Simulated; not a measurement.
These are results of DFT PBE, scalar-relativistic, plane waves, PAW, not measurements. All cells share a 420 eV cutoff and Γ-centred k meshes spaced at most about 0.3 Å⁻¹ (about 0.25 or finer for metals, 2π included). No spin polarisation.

All energies are static (0 K, no zero-point motion).

Compare these two cells of AlB3P4, each relaxed at this level.

1.

```
Al B P
1.0
     1.67681    0.96811   11.31418
    -1.67681    0.96811   11.31418
     0.00000   -1.93622   11.31418
Al B P
1 3 4
Direct
  0.99814 0.99814 0.99814
  0.75573 0.75573 0.75573
  0.24239 0.24239 0.24239
  0.49893 0.49893 0.49893
  0.69757 0.69757 0.69757
  0.44078 0.44078 0.44078
  0.92774 0.92774 0.92774
  0.18423 0.18423 0.18423
```

2.

```
Al B P
1.0
     3.33749    0.00000    0.00000
    -1.66874    2.89035    0.00000
     0.00000    0.00000   11.40631
Al B P
1 3 4
Direct
  0.33333 0.66667 0.50437
  0.33333 0.66667 0.00183
  0.66667 0.33333 0.23244
  0.66667 0.33333 0.76990
  0.33333 0.66667 0.17682
  0.33333 0.66667 0.71374
  0.66667 0.33333 0.40571
  0.66667 0.33333 0.94519
```

Problem. Which would you expect to be lower, and how large is the difference?

Solution. Cell 1 is lower, by 13 meV/atom. Cell 1 has Al and B ordered on zinc blende sites, space group R3m (No. 160), 13.8 Å³/atom and no gap on its mesh; cell 2 has Al and B ordered on wurtzite sites, space group P3m1 (No. 156), 13.8 Å³/atom and no gap. In cell 1, around Al lie 3 P at 2.23 Å and 1 P at 2.39 Å; B on its first site is surrounded by 4 P at 1.97–2.03 Å; P on its first site is surrounded by 1 B at 1.97 Å and 3 Al at 2.23 Å; 5 more sites not described. In cell 2, Al is surrounded by 3 P at 2.23 Å and 1 P at 2.39 Å; B on its first site is surrounded by 4 P at 2.00–2.03 Å; P on its first site has 4 B at 2.00–2.03 Å; 5 more sites not described. Both come from invented guesses. The lowest form computed isn't among them: it has Al and B ordered on zinc blende sites, space group P-4m2 (No. 115), 13.8 Å³/atom and lies 37 meV/atom below the best shown.

For metals, differences of a few meV/atom aren't resolved. Cells relaxed within their symmetry can be saddle points. Some types were kept out of the candidates beforehand, so the set may lack a known form.
